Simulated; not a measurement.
All numbers below come from DFT PBE, scalar-relativistic, plane waves, PAW. Several structures of GaO2 were relaxed, and the powder pattern of one of them was computed from 10° to 70° in 2θ (λ = 1.5406 Å; lines under 1 % are left out).

Cu Kα1 powder pattern (kinematic, no thermal factors).
| 2θ (°) | relative intensity |
| --- | --- |
| 22.22 | 81 |
| 33.79 | 45 |
| 40.82 | 100 |
| 45.33 | 4 |
| 57.72 | 45 |
| 60.45 | 26 |
| 65.23 | 23 |

Question: Which structure gives it?
A. Space group I4/mcm (No. 140), tetragonal, a = 4.634 Å, c = 5.279 Å. Ga is surrounded by 8 O at 2.16 Å and 2 Ga at 2.64 Å; O is surrounded by 4 Ga at 2.16 Å and 5 O at 2.31–2.42 Å.
B. Space group P-3m1 (No. 164), trigonal, a = 3.060 Å, c = 3.998 Å. Around Ga lie 6 O at 2.00 Å; O is surrounded by 3 Ga at 2.00 Å.
C. Space group P6_3/mmc (No. 194), hexagonal, a = 5.964 Å, c = 9.759 Å. Around Ga lie 4 O at 1.83 Å; O on a site of symmetry 2/m is surrounded by 2 Ga at 1.83 Å; O on a site of symmetry -6m2 is surrounded by 2 Ga at 1.83 Å.
D. Space group R3m (No. 160), trigonal, a = 2.991 Å, c = 16.339 Å. Ga is surrounded by 6 O at 2.03 Å; O on its first site is surrounded by 3 Ga at 2.03 Å and 1 O at 2.13 Å; O on its second site has 3 Ga at 2.03 Å and 1 O at 2.13 Å.

Answer: B. Its strongest line, at 2θ = 40.82°, has d = λ/(2 sin θ) = 2.209 Å and is the (1 0 1) reflection of the conventional P-3m1 cell with a = 3.060 Å, c = 3.998 Å. The others have their strongest lines at 27.2° (A); 17.2° (C); 16.3° (D).

The cells needn't be stable.
